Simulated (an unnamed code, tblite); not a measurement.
Be$_{4}$SO$_{3}$: GFN2-xTB, run from Python

These are simulated results from tblite 0.8.0, not measurements. The cell was built from a prototype and was relaxed with r2SCAN in plane waves (unnamed code). It may be hypothetical. All runs are without spin polarisation.

It is tetragonal, I-42m (No. 121); a = 4.114 Å, c = 8.055 Å in the conventional setting, 8.52 Å³ an atom. O has 4 Be at 1.72 Å; Be has 3 O at 1.68–1.72 Å and 1 S at 1.98 Å; O has 4 Be at 1.68 Å; S has 4 Be at 1.98 Å.

tblite solves periodic systems at the zone centre alone, so the script builds a cluster of 2×2×1 conventional cells (64 atoms), which folds in a coarse mesh of k points.

The script, run.py:

```python
import json
from ase import Atoms
from ase.build import make_supercell
from ase.units import Bohr, GPa, Hartree
from tblite.interface import Calculator

atoms = Atoms(['O', 'Be', 'O', 'Be', 'O', 'Be', 'S', 'Be'],
              cell=[[-2.05700345, 2.05700345, 4.0274203], [2.05700345, -2.05700345, 4.0274203], [2.05700345, 2.05700345, -4.0274203]],
              scaled_positions=[[0.25, 0.75, 0.5], [0.855550785, 0.420302722, 0.0], [0.5, 0.5, 0.0], [0.144449215, 0.144449215, 0.564751936], [0.75, 0.25, 0.5], [0.420302722, 0.855550785, 0.0], [0.0, 0.0, 0.0], [0.579697278, 0.579697278, 0.435248064]],
              pbc=True)
cluster = make_supercell(atoms, [[0, 2, 2], [2, 0, 2], [1, 1, 0]])
calc = Calculator('GFN2-xTB', cluster.numbers, cluster.positions / Bohr, lattice=cluster.cell[:] / Bohr, periodic=cluster.pbc)
calc.set('temperature', 0.02 / Hartree)
calc.set('max-iter', 150)
res = calc.singlepoint()
levels = res.get('orbital-energies') * Hartree
nv = round(res.get('orbital-occupations').sum() / 2)
cells = len(cluster) // len(atoms)
out = {'energy_per_cell': res.get('energy') * Hartree / cells, 'homo': levels[nv - 1], 'lumo': levels[nv],
       'stress': (-res.get('virial') * Hartree / cluster.get_volume() / GPa).tolist(), 'charges': res.get('charges')[:len(atoms)].tolist(), 'electrons': 2 * nv / cells}
json.dump(out, open('results.json', 'w'))
for key, value in out.items():
    print(key, value)
```

Command: `python run.py`.

Output:

```
------------------------------------------------------------
  cycle        total energy    energy error   density error
------------------------------------------------------------
      1     -137.7358140395  -1.3824582E+02   4.9430044E-01
      2     -119.4855042103   1.8250310E+01   4.7525731E-01
      3     -142.9993592601  -2.3513855E+01   2.8695819E-01
      4     -149.7105956756  -6.7112364E+00   6.4938871E-02
      5     -149.1644173337   5.4617834E-01   6.5239374E-02
      6     -149.6709552252  -5.0653789E-01   3.1249434E-02
      7     -149.7702334903  -9.9278265E-02   1.0326113E-02
      8     -149.7803979660  -1.0164476E-02   1.1794548E-03
      9     -149.7800294534   3.6851266E-04   1.3279484E-03
     10     -149.7804589757  -4.2952232E-04   2.8607002E-04
     11     -149.7804450028   1.3972938E-05   2.9648770E-04
     12     -149.7804629497  -1.7946929E-05   9.4434537E-05
     13     -149.7804621744   7.7532567E-07   9.7191371E-05
     14     -149.7804635832  -1.4088760E-06   4.6318806E-05
     15     -149.7804635581   2.5145823E-08   3.8479201E-05
     16     -149.7804637249  -1.6679101E-07   1.7841357E-05
------------------------------------------------------------

energy_per_cell -509.46675216581
homo -10.77786771044373
lumo -7.71688722535479
stress [[-0.4707952033646567, -3.857216409607294e-05, 1.8673889584919408e-07], [-3.8572164096253014e-05, -0.47079520336452757, 1.8673882873363668e-07], [1.8673889484369344e-07, 1.8673882938797283e-07, 1.708578488796989]]
charges [-0.6791511655341549, 0.679837051938755, -0.6684769340163645, 0.6797287458333149, -0.6791511655341829, 0.6798370519389763, -0.6923872550125799, 0.6796982123615285]
electrons 32.0
```

The cycle table is in hartree for the whole cluster, and the lines after it are in eV (the energy for one cell). The printed stress is in GPa and positive in compression, and the pressure is its mean diagonal.

GFN2-xTB gives a gap of 3.06 eV. On the same cell, plane-wave PBE (unnamed code, 8×8×8 k points and the special points) gives a gap of 3.69 eV and r2SCAN a gap of 4.34 eV; on shared hosts these took about 14 and 36 core-seconds on the 8-atom cell. Semilocal gaps usually lie below measured ones. xTB was fitted to molecules, so gaps, charges and pressures of solids can be far off, and the gap also depends on the size of the cluster.

The same script was run on cells scaled at fixed shape and fractional coordinates:

```
volume (Å³/atom)  energy (meV/atom)  pressure (GPa, positive in compression)  gap (eV)
            7.50               79.9                                    25.81      3.73
            8.01               17.1                                    11.05      3.37
            8.52                0.0                                     0.26      3.06
            9.03               12.5                                    -7.67      2.79
            9.54               46.6                                   -13.40      2.55
```

A Birch-Murnaghan fit puts the minimum at 8.53 Å³/atom, 0.1 % above the given cell, with a bulk modulus of 158 GPa at fixed shape.

xTB was fitted mostly to molecules, and a small cluster samples few k points, so gaps, pressures and kinks along a curve can be far from a solid's.
